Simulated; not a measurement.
A series in volume ratio on BaS

Results calculated with an electronic-structure code, not measured. Plane-wave density functional theory, PAW datasets, Gaussian smearing 0.05 eV: equation of state, the given cell scaled in volume with shape and atoms relaxed at each volume.

The cell before it is scaled or strained (space group P6_3/mmc, No. 194):
```
cell vectors (Å)
   4.3758     0.0000     0.0000
  -2.1879     3.7896     0.0000
   0.0000     0.0000     7.6836
atoms (fractions of the cell vectors)
Ba  0.00000  0.00000  0.00000
Ba  0.00000  0.00000  0.50000
S   0.33330  0.66670  0.25000
S   0.66670  0.33330  0.75000
```

Settings of every row: paw set soft_2; functional PBEsol; spin treatment none; moment partition spheres; spin axis none; wave cutoff 420 eV; k mesh 8x8x6; symmetry use detected.

Atom hubbard u: 0 on all atoms.

Limits: no spin-orbit coupling, which can matter with elements this heavy; the cell comes from a prototype or a list of computed structures and needn't be the stable phase.

| row | volume ratio | V (Å³/atom) | pressure (GPa) | energy above given cell (meV per atom) |
| --- | --- | --- | --- | --- |
| 1 | 0.96 | 30.579 | 1.958 | 7.52 |
| 2 | 0.98 | 31.216 | ? | ? |
| 3 | 1 | 31.853 | -0.002 | 0 |
| 4 | 1.02 | 32.49 | -0.843 | 1.71 |
| 5 | 1.04 | 33.128 | -1.587 | 6.56 |

Question: what pressure and energy above given cell should row 2 give?

Worked fit of pressure. Take u = (V_r/V)^(2/3) − 1 with V_r = 32.172 Å³ an atom, which is twice the finite (Eulerian) strain; such expansions in the strain, on which the Birch-Murnaghan equation of state is built, carry the rest volume and the bulk modulus. The shown rows have u = 0.03443, 0.00667, -0.00654, -0.01933. Least squares give pressure = −0.4341 + 63.223 × u + 181.95 × u² GPa; a straight line predicts inner rows, each left out in turn, worse (root mean square 0.08 against 0.0065 GPa). The rows lie off it by 0.000, 0.002, -0.003, 0.001. The pressure vanishes at u = 0.0067, or V = 31.85 Å³ an atom, and there the bulk modulus with shape and atoms relaxed is B = −V dP/dV = (2/3)(1 + u) dP/du = 44.1 GPa. The withheld row has u = 0.02031, so the fit gives −0.4341 + 63.223 × (0.02031) + 181.95 × (0.02031)² = 0.925 GPa.

The calculation gave 0.933 GPa. The fit lies 0.008 GPa (0.23 % of the column's range) below it; its largest miss of a shown row is 0.003 GPa.

Worked fit of energy above given cell. Take u = (V_r/V)^(2/3) − 1 with V_r = 32.172 Å³ an atom, which is twice the finite (Eulerian) strain; such expansions in the strain, on which the Birch-Murnaghan equation of state is built, carry the rest volume and the bulk modulus. The shown rows have u = 0.03443, 0.00667, -0.00654, -0.01933. Least squares give energy above given cell = 0.437 − 129.06 × u + 9722 × u² meV per atom; a straight line predicts inner rows, each left out in turn, worse (root mean square 4.3 against 0.026 meV per atom). The rows lie off it by 0.00, -0.01, 0.01, 0.00. Its lowest point lies at u = 0.0066, or V = 31.85 Å³ an atom, and the curvature there gives the bulk modulus with shape and atoms relaxed, B = (4/9)(1 + u)² E″(u)/V = 44 GPa. The withheld row has u = 0.02031, so the fit gives 0.437 − 129.06 × (0.02031) + 9722 × (0.02031)² = 1.83 meV per atom.

The calculation gave 1.82 meV per atom. The fit lies 0.01 meV per atom (0.13 % of the column's range) above it, one unit of the last digit.

Wall-clock times with 4 atoms in the input, where recorded: PBEsol fixed-volume relaxation (4 runs), 3.8 to 6.2 s each; PBEsol single point, 9.3 s. They ran on 4 threads (processor not recorded). Launch command: `dft run input.yaml --threads 4 --pin off --max-ram 4096MiB --backend cpu --events-out ev --progress --plain --runs-dir out`. Each time covers all that its run computed. The program was a development build.
